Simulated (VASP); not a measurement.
# YN in VASP: work function with PBE+D3(BJ)

Aim: the work function of YN with PBE+D3(BJ).

Everything below comes from runs of VASP 6.6.1. Logs are shortened: lines on timing, memory, paths and dates and some standing lists are left out, and cuts for length are marked.

**1. The slab as given**

The cell holds a slab with vacuum, 16 atoms: a = 3.441 Å, b = 4.866 Å, c = 26.043 Å, α = 90.00°, β = 90.00°, γ = 90.00°.

The cell was built by a generator and needn't be a form met in nature.

**2. Work function, PBE+D3(BJ)**

INCAR

```
SYSTEM = YN
ALGO = Normal
DIPOL = 0.5 0.5 0.500
EDIFF = 1E-6
ENCUT = 520
GGA = PE
IDIPOL = 3
ISIF = 2
ISMEAR = 0
IVDW = 12
KPAR = 4
LASPH = .True.
LCHARG = .True.
LDIPOL = .True.
LREAL = .False.
LVACPOTAV = .True.
LVHAR = .True.
LWAVE = .False.
NELM = 60
PREC = Accurate
SIGMA = 0.03
```

KPOINTS

```
k-points
0
Gamma
  8 5 1
  0 0 0
```

POSCAR

```
YN                                      
1.0
    3.4409937400      0.0000000000      0.0000000000
    0.0000000000      4.8663000000      0.0000000000
    0.0000000000      0.0000000000     26.0434941800
  Y               N             
     8     8
Direct
     0.0000000000000000    0.0000000000000000    0.2721755440495086
     0.5000000000000000    0.5000000000000000    0.3313515709667687
     0.0000000000000000    0.0000000000000000    0.4023342323637921
     0.5000000000000000    0.5000000000000000    0.4657477108763990
     0.0000000000000000    0.0000000000000000    0.5342522891236008
     0.5000000000000000    0.5000000000000000    0.5976657676362080
     0.0000000000000000    0.0000000000000000    0.6686445990332271
     0.5000000000000000    0.5000000000000000    0.7278244559504913
     0.0000000000000000    0.5000000000000000    0.2753091554009164
     0.5000000000000000    0.0000000000000000    0.3290521175451329
     0.0000000000000000    0.5000000000000000    0.4040138909511846
     0.5000000000000000    0.0000000000000000    0.4641895388391016
     0.0000000000000000    0.5000000000000000    0.5358104611608984
     0.5000000000000000    0.0000000000000000    0.5959861090488155
     0.0000000000000000    0.5000000000000000    0.6709440524548630
     0.5000000000000000    0.0000000000000000    0.7246908445990836
```

Potentials or basis: VASP PAW PBE potentials, release 64 (Y_sv, N).

Command:

```
> cat potpaw_PBE.64/Y_sv/POTCAR potpaw_PBE.64/N/POTCAR > POTCAR
> mpirun -np 4 vasp_std > vasp.out
```

OUTCAR:

```text
SYSTEM = YN
   EDIFF = 1E-6
   ENCUT = 520
   GGA = PE
   ISIF = 2
   ISMEAR = 0
   IVDW = 12
   LASPH = .True.
   LREAL = .False.
   NELM = 60
   PREC = Accurate
 IVDW          = 12

 ion  position               nearest neighbor table
   1  0.000  0.000  0.272-  10 2.27  10 2.27   9 2.43   9 2.43   2 3.35   2 3.35   2 3.35   2 3.35
                             3 3.39
   2  0.500  0.500  0.331-   9 2.26   9 2.26  10 2.43  10 2.43  11 2.56  11 2.56   1 3.35   1 3.35
                             1 3.35   1 3.35   4 3.50   3 3.51   3 3.51   3 3.51   3 3.51
   3  0.000  0.000  0.402-  12 2.36  12 2.36  11 2.43  11 2.43  10 2.57  10 2.57   1 3.39   4 3.41
                             4 3.41   4 3.41   4 3.41   5 3.44   2 3.51   2 3.51   2 3.51   2 3.51
   4  0.500  0.500  0.466-  11 2.35  11 2.35  12 2.43  12 2.43  13 2.51  13 2.51   3 3.41   3 3.41
                             3 3.41   3 3.41   6 3.44   5 3.47   5 3.47   5 3.47   5 3.47   2 3.50
   5  0.000  0.000  0.534-  14 2.35  14 2.35  13 2.43  13 2.43  12 2.51  12 2.51   6 3.41   6 3.41
                             6 3.41   6 3.41   3 3.44   4 3.47   4 3.47   4 3.47   4 3.47   7 3.50
   6  0.500  0.500  0.598-  13 2.36  13 2.36  14 2.43  14 2.43  15 2.57  15 2.57   8 3.39   5 3.41
                             5 3.41   5 3.41   5 3.41   4 3.44   7 3.51   7 3.51   7 3.51   7 3.51
   7  0.000  0.000  0.669-  16 2.26  16 2.26  15 2.43  15 2.43  14 2.56  14 2.56   8 3.35   8 3.35
                             8 3.35   8 3.35   5 3.50   6 3.51   6 3.51   6 3.51   6 3.51
   8  0.500  0.500  0.728-  15 2.27  15 2.27  16 2.43  16 2.43   7 3.35   7 3.35   7 3.35   7 3.35
                             6 3.39
   9  0.000  0.500  0.275-   2 2.26   2 2.26   1 2.43   1 2.43
  10  0.500  0.000  0.329-   1 2.27   1 2.27   2 2.43   2 2.43   3 2.57   3 2.57
  11  0.000  0.500  0.404-   4 2.35   4 2.35   3 2.43   3 2.43   2 2.56   2 2.56
  12  0.500  0.000  0.464-   3 2.36   3 2.36   4 2.43   4 2.43   5 2.51   5 2.51
  13  0.000  0.500  0.536-   6 2.36   6 2.36   5 2.43   5 2.43   4 2.51   4 2.51
  14  0.500  0.000  0.596-   5 2.35   5 2.35   6 2.43   6 2.43   7 2.56   7 2.56
  15  0.000  0.500  0.671-   8 2.27   8 2.27   7 2.43   7 2.43   6 2.57   6 2.57
  16  0.500  0.000  0.725-   7 2.26   7 2.26   8 2.43   8 2.43

  LATTYP: Found a simple orthorhombic cell.
 ALAT       =     3.4409937400
 B/A-ratio  =     1.4142135580
 C/A-ratio  =     7.5685967915

  Lattice vectors:

 A1 = (   3.4409937400,   0.0000000000,   0.0000000000)
 A2 = (   0.0000000000,   4.8663000000,   0.0000000000)
 A3 = (   0.0000000000,   0.0000000000,  26.0434941800)

Analysis of symmetry for initial positions (statically):
=====================================================================
 Subroutine PRICEL returns:
 Original cell was already a primitive cell.

 Routine SETGRP: Setting up the symmetry group for a
 simple orthorhombic supercell.

 Subroutine GETGRP returns: Found  8 space group operations
 (whereof  4 operations were pure point group operations)
 out of a pool of  8 trial point group operations.

The static configuration has the point symmetry C_2v.
 The point group associated with its full space group is D_2h.

Analysis of symmetry for dynamics (positions and initial velocities):
=====================================================================
 Subroutine PRICEL returns:
 Original cell was already a primitive cell.

 Routine SETGRP: Setting up the symmetry group for a
 simple orthorhombic supercell.

 Subroutine GETGRP returns: Found  8 space group operations
 (whereof  4 operations were pure point group operations)
 out of a pool of  8 trial point group operations.

The dynamic configuration has the point symmetry C_2v.
 The point group associated with its full space group is D_2h.

 Subroutine INISYM returns: Found  8 space group operations
 (whereof  4 operations are pure point group operations),
 and found     1 'primitive' translations

----------------------------------------------------------------------------------------

                                     Primitive cell

  volume of cell :     436.0959

  direct lattice vectors                    reciprocal lattice vectors
     3.440993740  0.000000000  0.000000000     0.290613723  0.000000000  0.000000000
     0.000000000  4.866300000  0.000000000     0.000000000  0.205494935  0.000000000
     0.000000000  0.000000000 26.043494180     0.000000000  0.000000000  0.038397305

  length of vectors
     3.440993740  4.866300000 26.043494180     0.290613723  0.205494935  0.038397305

  position of ions in fractional coordinates (direct lattice)
     0.000000000  0.000000000  0.272175544
     0.500000000  0.500000000  0.331351571
     0.000000000  0.000000000  0.402334232
     0.500000000  0.500000000  0.465747711
     0.000000000  0.000000000  0.534252289
[... 58 lines left out ...]
            Coordinates               Weight
  0.000000  0.000000  0.000000      1.000000
  0.125000  0.000000  0.000000      2.000000
  0.250000  0.000000  0.000000      2.000000
  0.375000  0.000000  0.000000      2.000000
  0.500000  0.000000  0.000000      1.000000
  0.000000  0.200000  0.000000      2.000000
  0.125000  0.200000  0.000000      4.000000
  0.250000  0.200000  0.000000      4.000000
  0.375000  0.200000  0.000000      4.000000
  0.500000  0.200000  0.000000      2.000000
  0.000000  0.400000  0.000000      2.000000
  0.125000  0.400000  0.000000      4.000000
  0.250000  0.400000  0.000000      4.000000
  0.375000  0.400000  0.000000      4.000000
  0.500000  0.400000  0.000000      2.000000
   k-points           NKPTS =     15   k-points in BZ     NKDIM =     15   number of bands    NBANDS=     76
   number of dos      NEDOS =    301   number of ions     NIONS =     16
   total plane-waves  NPLWV = 197568
   dimension x,y,z NGX =    28 NGY =   36 NGZ =  196
   dimension x,y,z NGXF=    56 NGYF=   72 NGZF=  392
   ions per type =               8   8
   NGX,Y,Z   is equivalent  to a cutoff of  13.53, 12.30, 12.51 a.u.
   NGXF,Y,Z  is equivalent  to a cutoff of  27.06, 24.60, 25.02 a.u.
 SYSTEM =  YN
   PREC   = accura    normal or accurate (medium, high low for compatibility)
   ISTART =      0    job   : 0-new  1-cont  2-samecut
   ICHARG =      2    charge: 1-file 2-atom 10-const
   ISPIN  =      1    spin polarized calculation?
   LNONCOLLINEAR =      F non collinear calculations
   LSORBIT =      F    spin-orbit coupling
   LASPH  =      T    aspherical Exc in radial PAW
   ENCUT  =  520.0 eV  38.22 Ry    6.18 a.u.   6.40  9.05 48.42*2*pi/ulx,y,z
   NELM   =     60;   NELMIN=  2; NELMDL= -5     # of ELM steps
   EDIFF  = 0.1E-05   stopping-criterion for ELM
   LREAL  =      F    real-space projection
   EDIFFG = 0.1E-04   stopping-criterion for IOM
   NSW    =      0    number of steps for IOM
   IBRION =     -1    ionic relax: 0-MD 1-quasi-New 2-CG
   NFREE  =      0    steps in history (QN), initial steepest desc. (CG)
   ISIF   =      2    stress and relaxation
   ISYM   =      2    0-nonsym 1-usesym 2-fastsym
   POTIM  = 0.5000    time-step for ionic-motion
   TEBEG  =    0.0;   TEEND  =   0.0 temperature during run
   PSTRESS=    0.0 pullay stress
   NELECT =     128.0000    total number of electrons
   NUPDOWN=      -1.0000    fix difference up-down
   EMIN   =  10.00;   EMAX   =-10.00  energy-range for DOS
   EFERMI =   0.00;   METHOD = LEGACY
   ISMEAR =     0;   SIGMA  =   0.03  broadening in eV -4-tet -1-fermi 0-gaus
   EFERMI_NEDOS =   21; number of points for ismear=-14 and -15
   IALGO  =     38    algorithm
   IMIX   =      4    mixing-type and parameters
     AMIX     =   0.40;   BMIX     =  1.00
     AMIX_MAG =   1.60;   BMIX_MAG =  1.00
  volume/ion in A,a.u.               =      27.26       183.93
  Fermi-wavevector in a.u.,A,eV,Ry     =   1.087971  2.055968 16.104968  1.183682
  Thomas-Fermi vector in A             =   2.224143
   LORBIT       =      0    0 simple, 1 ext, 2 COOP (PROOUT), +10 PAW based schemes
   GGA     = PE    functional components
   LHFCALC =     F    Hartree Fock is set to
   AEXX    =    0.0000 exact exchange contribution
   IVDW    =    12    specifies the selected vdW correction
   LEPSILON=     F    determine dielectric tensor
   LRPA    =     F    only Hartree local field effects (RPA)
 non-spin polarized calculation
 Gauss-broadening in eV      SIGMA  =   0.03
  energy-cutoff  :      520.00
  volume of cell :      436.10
 maximum number of plane-waves:     11802
 NGX is ok and might be reduce to    28
   NGX = 13   NGY = 19   NGZ = 97

 number of electron     127.9999987 magnetization

 dipolmoment           0.000000      0.000000      0.001368 electrons x Angstroem

 Free energy of the ion-electron system (eV)
  ---------------------------------------------------
  ext. energy  EPLUGINS =         0.00000000
  ---------------------------------------------------
  free energy    TOTEN  =      -141.28101433 eV

  energy without entropy =     -141.28101433  energy(sigma->0) =     -141.28101433

 E-fermi :   1.1938     XC(G=0):  -6.6610

 val. band max:        1.0397252709   @ k =   0.0000   0.0000   0.0000
 cond. band min:       1.3320115195   @ k =   0.3750   0.0000   0.0000
 fundamental gap:      0.2922862486
 Fermi energy:         1.1937917173

 k-point     1 :       0.0000    0.0000    0.0000
  band No.  band energies     occupation
      1     -40.8291      2.00000
      2     -40.8154      2.00000
      3     -40.0920      2.00000
      4     -40.0834      2.00000
      5     -39.8154      2.00000
      6     -39.7495      2.00000
[... 1174 lines left out ...]
     75       5.6697      0.00000
     76       5.6712      0.00000

------------------------ aborting loop because EDIFF is reached ----------------------------------------

 Edisp (eV)   -4.31232

 E8    (eV) :    -2.0413

  FORCE on cell =-STRESS in cart. coord.  units (eV):
  Direction    XX          YY          ZZ          XY          YZ          ZX
  --------------------------------------------------------------------------------------
  -------------------------------------------------------------------------------------
  Total       7.65932    -9.51851    -0.16222     0.00000     0.00000     0.00000
  in kB      28.13967   -34.97016    -0.59596     0.00000     0.00000     0.00000
  external pressure =       -2.48 kB  Pullay stress =        0.00 kB

 VOLUME and BASIS-vectors are now :
 -----------------------------------------------------------------------------
  energy-cutoff  :      520.00
  volume of cell :      436.10
      direct lattice vectors                 reciprocal lattice vectors
     3.440993740  0.000000000  0.000000000     0.290613723  0.000000000  0.000000000
     0.000000000  4.866300000  0.000000000     0.000000000  0.205494935  0.000000000
     0.000000000  0.000000000 26.043494180     0.000000000  0.000000000  0.038397305

 POSITION                                       TOTAL-FORCE (eV/Angst)
 -----------------------------------------------------------------------------------
      0.00000      0.00000      7.08840         0.000000      0.000000     -0.008460
      1.72050      2.43315      8.62955         0.000000      0.000000      0.006059
      0.00000      0.00000     10.47819         0.000000      0.000000      0.000367
      1.72050      2.43315     12.12970         0.000000      0.000000     -0.000993
      0.00000      0.00000     13.91380         0.000000      0.000000      0.000993
      1.72050      2.43315     15.56530         0.000000      0.000000     -0.000367
[... 8 lines left out ...]
      0.00000      2.43315     17.47373         0.000000      0.000000     -0.005849
      1.72050      0.00000     18.87348         0.000000      0.000000      0.001472
 -----------------------------------------------------------------------------------
    total drift:                                0.000000      0.000000      0.265521

  FREE ENERGIE OF THE ION-ELECTRON SYSTEM (eV)
  ---------------------------------------------------
  free  energy   TOTEN  =      -145.5933377009 eV

  energy  without entropy=     -145.5933377009  energy(sigma->0) =     -145.59333770

 vacuum level on the upper side and lower side of the slab         3.855         3.840
```

It took 8.7 min on 4 MPI ranks of Intel Xeon Platinum 8259CL at 2.50GHz (Skylake/Cascade Lake), shared host; peak memory 0.72 GiB.

What came out:

| Quantity | Value |
| --- | --- |
| Free energy | -145.5933 eV |
| Largest force | 0.008 eV/Å |
| Band gap on the k mesh | 0.29 eV, indirect (least direct gap 0.45 eV) |
| Dispersion energy per atom | -0.270 eV |
| Ionisation potential of the upper face | 2.82 eV |

Forces in eV/Å, atoms in the order of the input:
```
Y    0.000  0.000 -0.008
Y    0.000  0.000  0.006
Y    0.000  0.000  0.000
Y    0.000  0.000 -0.001
Y    0.000  0.000  0.001
Y    0.000  0.000  0.000
Y    0.000  0.000 -0.006
Y    0.000  0.000  0.008
N    0.000  0.000 -0.001
N    0.000  0.000  0.006
N    0.000  0.000  0.004
N    0.000  0.000 -0.004
N    0.000  0.000  0.004
N    0.000  0.000 -0.004
N    0.000  0.000 -0.006
N    0.000  0.000  0.001
```
